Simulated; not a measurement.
**NaClO4: balancing the decomposition**

These are results of DFT PBE, scalar-relativistic, plane waves, PAW, not measurements. All cells share a 420 eV cutoff and Γ-centred k meshes spaced about 0.3 Å⁻¹ or finer (0.25 for metals, 2π included). No spin polarisation.

Formation energies are uncorrected and refer to the elements' standard structures at the same level (Cl₂, O₂ as molecules).

These are static total energies at zero pressure.

A trial structure of NaClO4 (reached from: VInO4 type (Cmcm); relaxed: space group Cmcm (No. 63), a = 5.523 Å, b = 8.722 Å, c = 7.663 Å) has a formation energy of -0.558 eV/atom. At its composition the lowest mixture among the elements and 9 reference phases computed alike (others may be missing) consists of these:

```tsv
phase	source	ΔE_f (eV/atom)
O2 (gas)	element	0.000
NaCl (Fm-3m)	COD	-1.848
```

Question: Write the balanced decomposition and find its energy per atom, per formula unit and per mole of formula units.

Answer: Balancing Na, Cl and O gives NaClO4 → 2 O2 + NaCl. The left side holds 6 atoms, and the products take 4/6 (O2) and 2/6 (NaCl) of them. The mixture therefore lies at 4/6 × (0.000) + 2/6 × (-1.848) = -0.616 eV/atom. The reaction energy is -0.616 − (-0.558) = -0.058 eV/atom. Times 6 atoms that is -0.348 eV per NaClO4, and times 96.485 it is -34 kJ per mole of NaClO4. Decomposition is downhill, so the trial structure is unstable against this mixture. Entropy of the gas would favour the products further at finite temperature.
